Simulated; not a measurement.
**BaSnF6: the cell at several levels of theory**

Cell and atoms of BaSnF6 built on the database structure prototype are relaxed in turn with PBE and r2SCAN.

Code: an electronic-structure code. PAW datasets, plane waves, zero pressure. No spin polarisation and no zero-point or thermal motion.

### Step 1. The structure to begin with

The symmetry is R-3 (No. 148, trigonal); conventional cell a = 7.403 Å, c = 7.406 Å, 14.64 Å³ an atom. Ba has 12 F at 2.80–2.93 Å; Sn has 6 F at 1.98 Å; F has 1 Sn at 1.98 Å and 2 Ba at 2.80–2.93 Å.

Coordinates:

```xyz
8
Lattice="3.7013 2.1369 2.4687 -3.7013 2.1369 2.4687 0.0000 -4.2739 2.4687" Properties=species:S:1:pos:R:3 pbc="T T T"
Ba    0.0000    0.0000    0.0000
Sn    0.0000    0.0000    3.7031
F     0.3937   -1.5058    2.4774
F     1.1072    1.0938    2.4774
F     1.5009   -0.4120    4.9288
F    -1.1072   -1.0938    4.9288
F    -0.3937    1.5058    4.9288
F    -1.5009    0.4120    2.4774
```

### Step 2. Relaxation with PBE

File input.yaml:

```yaml
crystal:
  lattice:
    - [3.701286472, 2.136938741, 2.4687373207]
    - [-3.701286472, 2.136938741, 2.4687373207]
    - [0.0, -4.273877482, 2.4687373207]
  atoms:
    - { symbol: Ba, position: [0.0, 0.0, 0.0] }
    - { symbol: Sn, position: [0.5, 0.5, 0.5] }
    - { symbol: F, position: [0.27023798, 0.16388079, 0.56937845] }
    - { symbol: F, position: [0.56937845, 0.27023798, 0.16388079] }
    - { symbol: F, position: [0.83611921, 0.43062155, 0.72976202] }
    - { symbol: F, position: [0.43062155, 0.72976202, 0.83611921] }
    - { symbol: F, position: [0.72976202, 0.83611921, 0.43062155] }
    - { symbol: F, position: [0.16388079, 0.56937845, 0.27023798] }
kpoints:
  mp_grid: { grid: [6, 6, 6] }
hamiltonian:
  xc: pbe
scf:
  occupations: { method: fermi_dirac, width: 0.02 }
relax:
  f_tol: 0.005
  cell: {}
```

Launch:

```console
$ dft run input.yaml --threads 4 --pin off --max-ram 5529MiB --backend cpu --events-out ev --progress --plain --runs-dir out
```

After this run come: Relaxing with r2SCAN.

What does the calculation give? Wanted: for each run, a; c; volume; space group; SCF geometries.

As calculated:

| level | a (Å) | c (Å) | volume (Å³/atom) | space group | SCF geometries |
| --- | --- | --- | --- | --- | --- |
| PBE | 7.610 | 7.531 | 15.738 | R-3 | 12 |
| r2SCAN | 7.407 | 7.383 | 14.617 | R-3 | 11 |

**Reading.** The first relaxation changed the volume by +7.5 % from the start. The volume runs from r2SCAN (least) to PBE (most), a spread of 7.7 %, or 2.5 % in length if all axes shared it alike.

Wall times with 8 atoms in the input: PBE relaxation, 32 s; r2SCAN relaxation, 76 s. They ran on 4 threads of Arm Neoverse V2. The times give a sense of scale, and aren't a controlled comparison. The hosts were shared with other jobs. The program was a development build.
